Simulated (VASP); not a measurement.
A run of VASP 6.6.1 is set up as follows.

Contents of INCAR:

```
PREC = Accurate
ENCUT = 520
EDIFF = 1E-7
ISMEAR = 0
SIGMA = 0.05
LREAL = False
LASPH = True
NELM = 100
ALGO = Normal
ISIF = 2
LWAVE = False
LCHARG = False
GGA = CA
NBANDS = 14
```

File KPOINTS:

```
Automatic mesh
0
Gamma
  6 6 6
```

Contents of POSCAR:

```
TlH
1.0
    3.4030306923      0.0000000000      0.0000000000
    0.0000000000      3.4030306923      0.0000000000
    0.0000000000      0.0000000000      3.4030306923
Tl H
1 1
Direct
    0.0000000000      0.0000000000      0.0000000000
    0.5000000000      0.5000000000      0.5000000000
```

Potentials or basis: VASP PAW LDA potentials, release 64 (Tl_d, H).

The run is started by

```bash
$ cat potpaw_LDA.64/Tl_d/POTCAR potpaw_LDA.64/H/POTCAR > POTCAR
$ mpirun -np 1 vasp_std > vasp.out
```

(1) Predict the band gap on the k mesh.

(2) Predict the pressure.

Answers

(1) none (metal or under the smearing width).

(2) -4.8 GPa.

Timing: the LDA single point behind this (2 atoms in its input) took 4.1 s on one MPI rank of Intel Xeon 6975P-C (Granite Rapids). The host was shared with other jobs, which can slow a run.
